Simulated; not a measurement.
A trial cell of Be2Se3, before relaxation:

```cif
data_structure
_symmetry_space_group_name_H-M 'P 1'
_symmetry_Int_Tables_number 1
_cell_length_a 3.8269
_cell_length_b 3.8269
_cell_length_c 5.6627
_cell_angle_alpha 100.159
_cell_angle_beta 100.159
_cell_angle_gamma 88.425
_cell_volume 80.35
loop_
_atom_site_label
_atom_site_type_symbol
_atom_site_fract_x
_atom_site_fract_y
_atom_site_fract_z
_atom_site_occupancy
Be1 Be 0.19130 0.19130 0.79890 1
Be2 Be 0.80870 0.80870 0.20110 1
Se1 Se 0.70110 0.70110 0.73850 1
Se2 Se 0.29890 0.29890 0.26150 1
Se3 Se 0.50000 0.50000 0.50000 1
```

Level of theory: DFT PBE, scalar-relativistic, plane waves, PAW. Cutoff 420 eV, Gaussian smearing, Γ-centred meshes. Cell and atoms relax first on a coarse mesh and then on a finer one. In between, the cell is made exact in the group found at 0.06 Å. In metals the finer mesh still leaves noise of several meV/atom or more. The steps can't lower the symmetry of their start. No spin polarisation.

A guess keeps its type if space group and coordination stay and the shape of the cell changes little (axis ratios within about 15 %, angles within 6°); the volume may change.

Task: Does this structure survive the relaxation?

Result: It doesn't keep its type. The symmetry stays C2/m (No. 12). The volume per atom grows by 40.2 %, from 16.1 to 22.5 Å³. The shortest distance goes from 1.52 Å (Se–Se) to 2.13 Å (Be–Se). Counting neighbours within 15 % of an atom's shortest distance, the start has Be 6, Se 1/2 and the end Be 3, Se 2. In detail, at the end around Be lie 3 Se at 2.13–2.14 Å; Se on a site of symmetry m has 2 Be at 2.13 Å and 1 Se at 2.72 Å; Se on a site of symmetry 2/m has 2 Be at 2.14 Å and 2 Se at 2.72 Å.

```
CELL_PARAMETERS angstrom
2.77656 -3.66176 0.00000
2.77656 3.66176 0.00000
-1.00165 0.00000 5.54025
ATOMIC_POSITIONS crystal
Be 0.20496 0.20496 0.19884
Be 0.79504 0.79504 0.80116
Se 0.81829 0.81829 0.18368
Se 0.18171 0.18171 0.81632
Se 0.50000 0.50000 0.50000
```

The zero of energy is the elements' standard structures at the same level; no fitted shifts are applied.

Task: At what energy does it end?

Result: −0.16 eV/atom.

The last run used a 10×10×8 mesh (in the run's order of axes) for its 5-atom cell and Gaussian smearing of 0.10 eV. Weakly bound directions are ill-defined at this level, which has no dispersion term. The reference form of Se is held partly by dispersion forces, which this level lacks. A structure relaxed within its symmetry needn't be a true minimum. Another cell of Be2Se3 relaxed alike, in P-62m, lies 118 meV/atom lower, so this cell isn't the stable form at this level.

In counts of neighbours, a slash parts the counts of unlike sites.

Wall-clock times with 5 atoms in the input, where recorded: PBE single point, 7.2 s; PBE cell relaxation (3 runs), 2.2 to 6.3 min each. They ran on one thread of AMD EPYC (Zen 3). Launch command: `dft run input.yaml --threads 1 --pin off --max-ram 2560MiB --backend cpu --events-out ev --progress --plain --runs-dir out`. Each time covers all that its run computed. The hosts were shared, so the times are rough. The program was a development build.
